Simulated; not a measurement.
ThAu2 (AlB2-type structure)

The computed numbers are results of LDA, scalar-relativistic (no spin polarisation) in a plane-wave PAW code at 420 eV, Γ-centred 8×8×10 mesh, 0.05 eV Gaussian smearing; PAW files: the program's generated set soft_2.

```xyz
3
Lattice="4.7150 0.0000 0.0000 -2.3575 4.0833 0.0000 0.0000 0.0000 3.3377" Properties=species:S:1:pos:R:3 pbc="T T T"
Th    0.0000    0.0000    0.0000
Au    0.0000    2.7222    1.6689
Au    2.3575    1.3611    1.6689
```

The start was a prototype's sites filled with these elements; the Crystallography Open Database holds the compound in this structure.

The cell has space group P6/mmm (read at 0.01 Å). In it the stress is -0.13, -0.13, -0.13, 0.00, 0.00, 0.00 GPa and the largest force component 0.000 eV/Å. Each change below starts from this cell, without further relaxation. Stress is in GPa, positive in compression, in the order xx, yy, zz, yz, xz, xy; energies are counted from the cell above and are free energies with the smearing's entropy, which match forces and stress in a metal.

**Question.** What happens when atom 1 (Th) is moved by 0.02 Å along z?

**Answer.** The energy changes by 0.8 meV per cell, and the force on it along the shift is -0.080 eV/Å (−F/u = 4.01 eV/Å²). Stress: -0.11, -0.11, -0.12, 0.00, 0.00, 0.00.
| atom | Fx (eV/Å) | Fy | Fz |
| --- | --- | --- | --- |
| Th1 | 0.000 | 0.000 | -0.080 |
| Au2 | 0.000 | 0.000 | 0.040 |
| Au3 | 0.000 | 0.000 | 0.040 |

**Question.** What stress follows from an engineering strain of -2 % in xy, atoms carried along?

**Answer.** 0.00, -0.06, -0.10, 0.00, 0.00, 1.31 GPa; the energy changes by 5.2 meV per cell.
```
atom  Fx (eV/Å)      Fy     Fz
 Th1      0.000   0.000  0.000
 Au2      0.134   0.006  0.000
 Au3     -0.134  -0.006  0.000
```
The change of the stress over the strain gives a clamped-atom stiffness of about 65 GPa for this component.
In a harmonic crystal the energy would rise by V(½Cε² − σ₀ε), with σ₀ the stress of the unstrained cell, = 5.2 meV, which matches.

No spin–orbit coupling, a notable omission for heavy elements. The relaxed cell is 4 % smaller in volume than the cell of this structure in the Crystallography Open Database (22.25 Å³/atom, 1986).

Run times: 3 timed runs behind this (LDA single point; inputs of 3 atoms) took 7.3 to 16 s of wall time each, on 4 threads of Arm Neoverse N1. Launch command: `dft run input.yaml --threads 4 --pin off --max-ram 4096MiB --backend cpu --events-out ev --progress --plain --runs-dir out`. The hosts were shared, so the times are rough. The program was a development build.
